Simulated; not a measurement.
input.yaml

```yaml
crystal:
  lattice:
    - [2.3446992932, 0.0, 0.0]
    - [0.0, 2.3446992932, 0.0]
    - [0.0, 0.0, 2.3446992932]
  atoms:
    - { symbol: Ni, position: [0.0, 0.0, 0.0] }
hamiltonian:
  xc: revpbe
  pseudopotentials:
    kind: paw
    paw:
      Ni: "pseudopotentials/Ni.paw"
basis:
  ecutwfc: 420
  fft_grid_basis: typed
kpoints:
  mp_grid: { grid: [22, 22, 22], shift: [0, 0, 0] }
magnetization:
  spin_polarized: false
scf:
  occupations: { method: fermi_dirac, width: 0.1 }
```

and its output:

```
Engine: dft, aarch64-unknown-linux-gnu
Pseudopotentials: kind: paw
Pseudopotential: Ni, paw, valence charge 18, recommended cutoff 420 eV (normal) 
Functional definition: revPBE
  parameter kappa = 1.245
  parameter beta = 0.06672455060314922
  exchange = pbe_x(kappa = kappa, mu = beta*pi^2/3)
  correlation = pbe_c(beta = beta)
Crystal: 1 atoms, lattice volume = 12.890 Å³
Basis set: ecut = 420 eV, 251 PW (Γ)
Bands: 13, of which v1, the nominal top of the filled ones, is band 9 counted from 1 (8 counted from 0)
Symmetry: 48 space group operations
Space group: Pm-3m (ITA 221), of the structure as read, at distance tolerance 2.3e-5 Å
k-points: 364 of 10648
Non-local potential: Ni, projectors of the file, l = 0: 3, l = 1: 2, l = 2: 3, l = 3: 1
PAW form: soft (Blöchl's): semilocal exchange-correlation on the pseudo side does not see the compensation charge
PAW frozen core: Ni, regenerated for the run's functional, and the local potential with it (the file was generated under x = pbe(κ = 0.804, μ = 0.2195149727645171), c = pbe(β = 0.06672455060314922))
PAW one-centre angular grid: Ni, 590 points (default); XC on 64 Gauss nodes
Initial density: superposition of atomic densities (neutral atoms: chi_scale 0, normalization atom), corrected by the library's trained network
Initial wavefunctions: pseudopotential atomic-orbital guess
Functional: x = revpbe(κ = 1.245, μ = 0.2195149727645171), c = pbe(β = 0.06672455060314922)
SCF iter   1: F=—  HF=-5842.620572 eV  |F-HF|=—  |Δ(HF+E_count)|=         —  Δρ=6.31e-3  dr2=1.10e-3  ethr=1.77e-3  ⟨swp⟩=5.2  Hψ=24437  notcnv=0
SCF iter   2: F=—  HF=-5842.620474 eV  |F-HF|=—  |Δ(HF+E_count)|=   9.83e-5  Δρ=2.86e-3  dr2=2.53e-4  ethr=6.13e-6  ⟨swp⟩=2.6  Hψ=10793  notcnv=0
SCF iter   3: F=—  HF=-5842.620503 eV  |F-HF|=—  |Δ(HF+E_count)|=   2.96e-5  Δρ=7.86e-4  dr2=2.75e-5  ethr=1.41e-6  ⟨swp⟩=1.0  Hψ=4808  notcnv=0
SCF iter   4: F=—  HF=-5842.620502 eV  |F-HF|=—  |Δ(HF+E_count)|=   7.72e-7  Δρ=5.60e-5  dr2=2.50e-7  ethr=1.53e-7  ⟨swp⟩=1.9  Hψ=6369  notcnv=0
iter 5 did not close the SCF: its close was put off for the readings that it lacked (scf_convergence_deferred on its scf_iter line)
SCF iter   5: F=-5842.620502 eV  HF=-5842.620502 eV  |F-HF|=5.33e-8  |Δ(HF+E_count)|=   1.40e-7  Δρ=2.71e-5  dr2=4.82e-8  ethr=1.39e-9  ⟨swp⟩=2.2  Hψ=6690  notcnv=0
SCF iter   6: F=-5842.620502 eV  HF=-5842.620502 eV  |F-HF|=3.66e-10  |Δ(HF+E_count)|=   9.77e-9  Δρ=2.46e-6  dr2=3.80e-10  ethr=2.68e-10  ⟨swp⟩=1.4  Hψ=12857  notcnv=0
SCF 1 converged in 6 iterations: F = -5842.620502 eV  dr2 = 3.80e-10
SCF converged after 6 iterations
Free energy (F): -5842.620502 eV
Harris-Foulkes:  -5842.620502 eV  (|F-HF|=3.66e-10)
Internal energy: -5842.540740 eV  (E = F + TS)
E sigma→0 (E₀):  -5842.580621 eV
Entropy (-TS):   -0.079762 eV (-79.762 meV/atom)
Fermi energy:    14.627336 eV
--- Per-component energies (eV) ---
  E_band       = -341.006792
  E_kinetic    = 281.997936
  E_local      = -3817.798554  (includes V_loc(G=0)·N_el)
  E_nonlocal   = 639.424385
  E_hartree    = 1597.054427
  E_xc         = -83.598643
  E_vxc        = -107.602628  (∫ρ·V_xc dr)
  E_paw        = -1636.760565  (= ΣΔE_a)
  E_vpaw       = -531.138858  (= ΣTr[D̂ρ^β])
  E_aug_tail   = 0.000520  (compensation charges beyond the density's cutoff)
  E_ewald      = -2822.828764
  E_core_change = -0.031482  (= ΣΔE_core)
  E_smearing   = -0.079762  (= −TS)
  E_closure    = -0.000000  (closes the sum)
  Σ components = -5842.620502   (vs F -5842.620502, Δ=0.00e0)
```

Timing: the run behind this took 1.3 s of wall time on 2 threads of Arm Neoverse V2. The host was shared, so the time is rough. The program was a development build.
